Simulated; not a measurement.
# 17O NMR of the central transition in TaNO under strain

Cell: a COD entry, relaxed with PBE at fixed cell and then changed (z stretched by 2 %, ions relaxed).

```xyz
12
Lattice="4.9900 0.0000 0.0000 0.0000 5.0500 0.0000 -0.8851 0.0000 5.2266" Properties=species:S:1:pos:R:3 pbc="T T T"
Ta    1.2739    0.2305    1.1323
Ta    3.2736    2.7555    1.4810
Ta    2.8311    4.8195    4.0943
Ta    0.8313    2.2945    3.7456
N     1.7933    3.8177    2.4937
N     2.7542    1.2927    0.1196
N     2.3117    1.2323    2.7329
N     1.3507    3.7573    5.1070
O    -0.0032    1.6313    1.8279
O     4.5507    4.1563    0.7854
O     4.1081    3.4187    3.3987
O    -0.4458    0.8937    4.4412
```

Sites (sets of like atoms) are named by element and the number of their first atom in this list.

Level of theory: DFT, PBE, plane waves and PAW, scalar-relativistic, 420 eV cutoff, Γ-centred 6×6×6 k-points, Fermi–Dirac smearing 0.02 eV.

17O has I = 5/2 and Q = -25.58 mb (Pyykkö 2018); at 23.5 T its Larmor frequency is ν₀ = 135.7 MHz. Only the quadrupole interaction is simulated: positions count from each site's isotropic chemical shift, and J coupling is left out, as are shift anisotropy and dipolar coupling, which fast spinning averages.

Question: Simulate the second-order pattern (fast magic-angle spinning, Gaussian broadening 0.02 kHz) of site O (3 Ta at 2.02–2.19 Å).

Answer: The calculation gives C_Q = 1.88 MHz and η = 0.85, so ν_Q = 0.282 MHz and the centre of gravity lies at -1.43 ppm (-0.194 kHz).

```csv
offset (kHz),height
-0.4594,0
-0.4384,4
-0.4175,11
-0.3965,19
-0.3755,21
-0.3545,22
-0.3336,24
-0.3126,26
-0.2916,29
-0.2706,32
-0.2497,52
-0.2287,98
-0.2077,100
-0.1868,92
-0.1658,67
-0.1448,55
-0.1238,47
-0.1029,42
-0.0819,39
-0.0609,35
-0.0399,33
-0.0190,30
0.0020,11
0.0230,0
```

Without spin–orbit coupling the gradients at and beside Ta can be off by some per cent, at some sites by more.

The relaxation (5 steps) took 45 s of wall time (2.7 min of CPU time) and 0.94 GiB at its peak, on 4 threads of Intel Xeon Platinum 8259CL CPU @ 2.50GHz (Skylake/Cascade Lake) (x86_64; 16 cores open to the job, memory cap 8.0 GiB, no GPU), a shared host with a load of 0.7 a core.
